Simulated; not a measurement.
Computed with DFT PBE, scalar-relativistic, plane waves, PAW. Settings: cutoff 420 eV, Γ-centred meshes spaced at most about 0.3 Å⁻¹, and about 0.25 Å⁻¹ or finer for metals (2π included), Gaussian smearing. No spin polarisation in the final relaxations.

These are static total energies at zero pressure. All come from trial cells, and lower structures may exist.

Question: Order these relaxed structures of Si₂GeC₃ by energy, lowest first, with the energy over the lowest of them.
1.

Space group P6/mmm (No. 191). a = 5.299 Å, b = 5.299 Å, c = 2.705 Å, α = 90.00°, β = 90.00°, γ = 120.00°
```tsv
atom	site	symmetry	x	y	z
Si	2c	-6m2	0.6667	0.3333	0.0000
Ge	1a	6/mmm	0.0000	0.0000	0.0000
C	3g	mmm	0.5000	0.5000	0.5000
```

2.

Space group P-3m1 (No. 164). a = 2.949 Å, b = 2.949 Å, c = 7.243 Å, α = 90.00°, β = 90.00°, γ = 120.00°
```
atom  site  symmetry       x       y       z
  Si    2d       3m. 0.3333  0.6667  0.6627
  Ge    1a      -3m. 0.0000  0.0000  0.0000
   C    2d       3m. 0.3333  0.6667  0.1817
   C    1b      -3m. 0.0000  0.0000  0.5000
```

3.

Space group P4/mmm (No. 123). a = 2.808 Å, b = 2.808 Å, c = 8.804 Å, α = 90.00°, β = 90.00°, γ = 90.00°
```tsv
atom	site	symmetry	x	y	z
Si	2g	4mm	0.0000	0.0000	0.2791
Ge	1a	4/mmm	0.0000	0.0000	0.0000
C	2h	4mm	0.5000	0.5000	0.3435
C	1d	4/mmm	0.5000	0.5000	0.5000
```

Answer: 3 (0 meV/atom), 2 (13 meV/atom), 1 (678 meV/atom). Forms: 3 P4/mmm; 2 Si and Ge ordered on rock salt sites, P-3m1; 1 P6/mmm. Cell 3 holds C–C units of three or more atoms (shortest 1.38 Å) (bonds between like non-metal atoms; other contacts aren't counted). Even the lowest lies +0.81 eV/atom against the elements.

The k mesh leaves some 4 meV/atom of noise in the energy of each metallic cell. Cells relaxed within their symmetry can be saddle points. Some structure types and database cells were kept out of the candidates from the start, so a known form may be missing.

Cost: 3 of the runs behind this (PBE cell relaxation; inputs of 6 atoms) took 38 to 86 s of wall time each, on one thread of Arm Neoverse V1. Launch command: `dft run input.yaml --threads 1 --pin off --max-ram 2560MiB --backend cpu --events-out ev --progress --plain --runs-dir out`. The hosts were shared, and the program was a development build.
